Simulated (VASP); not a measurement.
# GaSb (strained wurtzite), PBE single-point calculation: the unnamed code's output and VASP's

```yaml
crystal:
  lattice:
    - [4.43173, 0.00000, 0.00000]
    - [-2.21586, 3.83799, 0.00000]
    - [0.00000, 0.00000, 7.29796]
  atoms:
    - { symbol: Ga, position: [0.33333, 0.66667, 0.00045] }
    - { symbol: Ga, position: [0.66667, 0.33333, 0.50045] }
    - { symbol: Sb, position: [0.33333, 0.66667, 0.37455] }
    - { symbol: Sb, position: [0.66667, 0.33333, 0.87455] }
```

The unnamed code printed

```
SCF 1 converged in 7 iterations: F = -20535.609140 eV  dr2 = 8.12e-9
  greatest PAW one-centre occupation: 0.995 electrons in one spin orbital (limit 2), on the Sb atom at site 3 (counted from 0), in its partial waves of l = 2
NSCF: frozen V_eff on 7 k-points
SCF converged after 7 iterations
Free energy (F): -20535.609140 eV
Harris-Foulkes:  -20535.609140 eV  (|F-HF|=9.03e-9)
Internal energy: -20535.608981 eV  (E = F + TS)
E sigma→0 (E₀):  -20535.609061 eV
Entropy (-TS):   -0.000159 eV (-0.040 meV/atom)
Fermi energy:    6.783026 eV
--- Per-component energies (eV) ---
  E_band       = -569.483662
  E_kinetic    = 642.418790
  E_local      = -8055.018082  (includes V_loc(G=0)·N_el)
  E_nonlocal   = 1573.875029
  E_hartree    = 3694.179043
  E_xc         = -412.852840
  E_vxc        = -305.462002  (∫ρ·V_xc dr)
  E_paw        = -13129.463990  (= ΣΔE_a)
  E_vpaw       = -1813.651049  (= ΣTr[D̂ρ^β])
  E_aug_tail   = -0.000226  (compensation charges beyond the density's cutoff)
  E_ewald      = -4848.746705
  E_smearing   = -0.000159  (= −TS)
  E_closure    = 0.000000  (closes the sum)
  Σ components = -20535.609140   (vs F -20535.609140, Δ=0.00e0)
--- Forces (eV/Å), atoms counted from 1 ---
  atom   1  Ga    -0.00000000    -0.00000000    -0.00888899
  atom   2  Ga    -0.00000000     0.00000000    -0.00888899
  atom   3  Sb     0.00000000     0.00000000     0.00888661
  atom   4  Sb     0.00000000     0.00000000     0.00888661
  max |Σ_I F_I| component: 4.77e-6 eV/Å
--- Stress (GPa, compression-positive) ---
       -1.456481       0.000000      -0.000000
       -0.000000      -1.456481       0.000000
       -0.000000       0.000000      -1.381314
  P = ⅓ Tr σ = -1.4314 GPa (-14.314 kbar)
--- Band table (eV; the first three rows and the last of 57) ---
  k-point 0: bands = ["-21.9454", "-21.9449", "-21.9434", "-21.9434", "-21.9426", "-21.9426", "-21.9312", "-21.9312", "-21.9296", "-21.9296", "-8.1908", "-8.1710", "-8.1702", "-8.1702", "-8.1639", "-8.1639", "-8.1350", "-8.1350", "-8.1319", "-8.1319", "-4.2499", "-2.8343", "0.7164", "5.6547", "5.6547", "6.2377", "6.6433", "6.7905", "6.7905", "6.8047", "9.3688", "9.3688", "9.6958"]
  k-point 1: bands = ["-21.9453", "-21.9450", "-21.9433", "-21.9433", "-21.9427", "-21.9427", "-21.9310", "-21.9310", "-21.9299", "-21.9299", "-8.1879", "-8.1739", "-8.1694", "-8.1694", "-8.1649", "-8.1649", "-8.1344", "-8.1344", "-8.1323", "-8.1323", "-4.1064", "-3.1502", "1.3337", "4.5567", "5.7816", "5.7816", "6.5637", "6.5637", "6.9677", "7.6785", "9.6124", "9.6124", "9.9221"]
  k-point 2: bands = ["-21.9451", "-21.9451", "-21.9430", "-21.9430", "-21.9430", "-21.9430", "-21.9304", "-21.9304", "-21.9304", "-21.9304", "-8.1809", "-8.1809", "-8.1673", "-8.1673", "-8.1673", "-8.1673", "-8.1332", "-8.1332", "-8.1332", "-8.1332", "-3.7007", "-3.7007", "2.7660", "2.7660", "6.1282", "6.1282", "6.1282", "6.1282", "7.4077", "7.4077", "10.1601", "10.1601", "10.1601"]
  k-point 56: bands = ["-21.9444", "-21.9444", "-21.9419", "-21.9419", "-21.9416", "-21.9416", "-21.9299", "-21.9299", "-21.9299", "-21.9299", "-8.1977", "-8.1977", "-8.1581", "-8.1581", "-8.1578", "-8.1578", "-8.1349", "-8.1349", "-8.1348", "-8.1348", "-2.2807", "-2.2807", "0.4395", "0.4395", "3.5507", "3.5507", "5.2313", "5.2313", "8.1135", "8.1135", "10.8419", "10.8419", "11.8615"]
```

Each program uses its own PAW datasets. VASP's cell holds 36 valence electrons and the unnamed code's 56. The unnamed code's stress includes a Pulay correction; VASP's doesn't.

Question: What does VASP give for the same cell and level of theory?

Answer: gap between bands v and c -0.01 eV (bands overlap: a metal); least direct gap 0.00 eV; pressure -1.4 GPa.

From OUTCAR

```
k-points           NKPTS =     57   k-points in BZ     NKDIM =     57   number of bands    NBANDS=     26

   NELECT =      36.0000    total number of electrons

   dimension x,y,z NGX =    36 NGY =   36 NGZ =   54
   dimension x,y,z NGXF=    72 NGYF=   72 NGZF=  108

  energy-cutoff  :      520.00
  volume of cell :      124.13
      direct lattice vectors                 reciprocal lattice vectors
     4.431729786  0.000000000  0.000000000     0.225645526  0.130276505  0.000000000
    -2.215864893  3.837990577  0.000000000     0.000000000  0.260553011  0.000000000
     0.000000000  0.000000000  7.297958263     0.000000000  0.000000000  0.137024626

 k-points in reciprocal lattice and weights: KPOINTS created by Atomic Simulation Env
   0.00000000  0.00000000  0.00000000       0.002
   0.08333333  0.00000000  0.00000000       0.010
   0.16666667  0.00000000  0.00000000       0.010
   0.25000000  0.00000000  0.00000000       0.010
   0.33333333 -0.00000000  0.00000000       0.010
   0.41666667  0.00000000  0.00000000       0.010
   0.50000000  0.00000000  0.00000000       0.005
   0.08333333  0.08333333  0.00000000       0.010
   ...

 E-fermi :   4.1605

 k-point     1 :       0.0000    0.0000    0.0000
  band No.  band energies     occupation
      1     -10.8406      2.00000
      2     -10.8213      2.00000
      3     -10.8205      2.00000
      4     -10.8205      2.00000
      5     -10.8149      2.00000
      6     -10.8149      2.00000
      7     -10.7851      2.00000
      8     -10.7851      2.00000
      9     -10.7816      2.00000
     10     -10.7816      2.00000
     11      -6.8703      2.00000
     12      -5.4544      2.00000
     13      -1.9123      2.00000
     14       3.0307      2.00000
     15       3.0307      2.00000
     16       3.6172      2.00000
     17       4.0214      1.99809
     18       4.1693      0.78383
     19       4.1693      0.78381
     20       4.1787      0.57449
     21       6.7379      0.00000
     22       6.7379      0.00000
     23       7.0648      0.00000
     24       8.4378      0.00000
     25       8.4378      0.00000
     26       9.6991      0.00000

 k-point     2 :       0.0833    0.0000    0.0000
  band No.  band energies     occupation
      1     -10.8416      2.00000
      2     -10.8221      2.00000
      3     -10.8206      2.00000
      4     -10.8199      2.00000
      5     -10.8142      2.00000
      6     -10.8140      2.00000
      7     -10.7853      2.00000
      8     -10.7851      2.00000
      9     -10.7819      2.00000
     10     -10.7814      2.00000
     11      -6.8126      2.00000
     12      -5.4038      2.00000
     13      -1.9048      2.00000
     14       2.3743      2.00000
     15       2.8021      2.00000
     16       2.9062      2.00000
     17       3.9191      1.99999
     18       4.0718      1.97659
     19       4.7373      0.00000
     20       4.8490      0.00000
     21       6.7017      0.00000
     22       6.8893      0.00000
     23       7.2281      0.00000
     24       8.4130      0.00000
     25       8.6763      0.00000
     26      10.0646      0.00000

 k-point     3 :       0.1667    0.0000    0.0000
  band No.  band energies     occupation
      1     -10.8443      2.00000
      2     -10.8260      2.00000
      3     -10.8191      2.00000
      4     -10.8183      2.00000
      5     -10.8122      2.00000
      6     -10.8118      2.00000
      7     -10.7861      2.00000
      8     -10.7850      2.00000
      9     -10.7827      2.00000
     10     -10.7811      2.00000
     11      -6.6425      2.00000
     12      -5.2587      2.00000
     13      -1.9074      2.00000
     14       1.4845      2.00000
     15       1.7201      2.00000
     16       2.6168      2.00000
     17       3.6370      2.00000
     18       3.8251      2.00000
     19       5.1518      0.00000
     20       5.4981      0.00000
     21       6.9801      0.00000
     22       7.2498      0.00000
     23       7.4326      0.00000
     24       8.7419      0.00000
     25       9.3053      0.00000
     26       9.6449      0.00000

 ...

  Total       -1.0807810     -1.0807810     -1.0230163      0.0000000      0.0000000      0.0000000
  in kB      -13.9498560    -13.9498560    -13.2042759      0.0000000      0.0000000      0.0000000
  external PRESSURE =     -13.7013293 kB  Pullay stress =       0.0000000 kB

 POSITION                                       TOTAL-FORCE (eV/Angst)
 -----------------------------------------------------------------------------------
      0.00000      2.55866      0.00329         0.000000      0.000000     -0.008546
      2.21586      1.27933      3.65226        -0.000000      0.000000     -0.008546
      0.00000      2.55866      2.73345         0.000000      0.000000      0.008546
      2.21586      1.27933      6.38243        -0.000000      0.000000      0.008546
 -----------------------------------------------------------------------------------
    total drift:                               -0.000000     -0.000000     -0.001368

  FREE ENERGIE OF THE ION-ELECTRON SYSTEM (eV)
  ---------------------------------------------------
  free  energy   TOTEN  =       -14.6769274845 eV

  energy  without entropy=      -14.6767655192  energy(sigma->0) =      -14.67684650
```

Time and hardware: the PBE single point behind this (4 atoms in its input) needed 2.5 min of wall time on one MPI rank of Intel Xeon Platinum 8488C. Command: `mpirun -np 1 vasp_std`. The host was shared with other jobs.
